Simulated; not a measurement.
Level of theory: DFT PBE, scalar-relativistic, plane waves, PAW. Cutoff 420 eV, Γ-centred meshes of about 0.25 Å⁻¹ or finer for metals and 0.3 Å⁻¹ for insulators (2π included), Gaussian smearing. Collinear spin where magnetic atoms keep a moment.

All energies are static (0 K, no zero-point motion).

Two forms of RhCl4 were relaxed alike.

A. (no moments)

```
Rh Cl
1.0
     5.83143    0.00000    0.00000
     0.00000    5.83143    0.00000
     0.00000    0.00000    4.90930
Rh Cl
1 4
Direct
  0.00000 0.00000 0.50000
  0.25459 0.25459 0.35728
  0.74541 0.74541 0.35728
  0.25459 0.74541 0.64272
  0.74541 0.25459 0.64272
```

B. (ferromagnetic moments up to 0.9 μB)

```
Rh Cl
1.0
    -2.43466    2.43466    5.51037
     2.43466   -2.43466    5.51037
     2.43466    2.43466   -5.51037
Rh Cl
1 4
Direct
  0.00000 0.00000 0.00000
  0.20412 0.20412 0.00000
  0.79588 0.79588 0.00000
  0.50000 0.00000 0.50000
  0.00000 0.50000 0.50000
```

Task: Which form is favoured at zero pressure, and by what margin per atom?

Result: B is lower, by 14 meV/atom. A has space group P-42m (No. 111), 33.4 Å³/atom and no gap on its mesh; B has space group I4/mmm (No. 139), 26.1 Å³/atom and no gap. Counting Cl atoms around Rh (those within 1.25 times the shortest such distance or 1.15 times the sum of covalent radii, 1.27 where that leaves under three), A has Rh 4 and B has Rh 6. Their magnetic states differ too, which can make part of the margin. In A, Rh has 4 Cl at 2.21 Å; Cl is surrounded by 1 Rh at 2.21 Å. In B, Rh has 2 Cl at 2.25 Å and 4 Cl at 2.43 Å; Cl on a site of symmetry 4mm is surrounded by 1 Rh at 2.25 Å; Cl on a site of symmetry mmm has 2 Rh at 2.43 Å. Both come from trial cells of a structure search, whose lowest cell (Cmmm, 28.1 Å³/atom) lies 241 meV/atom below the lower of the two.

For metals, differences of a few meV/atom aren't resolved. No dispersion correction is applied, so the spacing and binding between layers, chains or molecules are poorly described (P-42m, I4/mmm), and this can change margins and order among such cells. In P-42m an odd number of electrons in the primitive cell allows no gap without spin; a larger cell or a magnetic state could open one. Another magnetic order may lie lower. Trial moments fell under 0.15 μB along the way in P-42m; another start might hold them. Cells relaxed within their symmetry can be saddle points. Some types were kept out of the candidates beforehand, so the set may lack a known form.

Time and hardware: 4 of the runs behind this (PBE cell relaxation; inputs of 5 atoms) needed 40 s to 2.9 min of wall time each, on one thread of Intel Xeon 6975P-C (Granite Rapids). Launch command: `dft run input.yaml --threads 1 --pin off --max-ram 2560MiB --backend cpu --events-out ev --progress --plain --runs-dir out`. The hosts were shared with other jobs. The program was a development build.
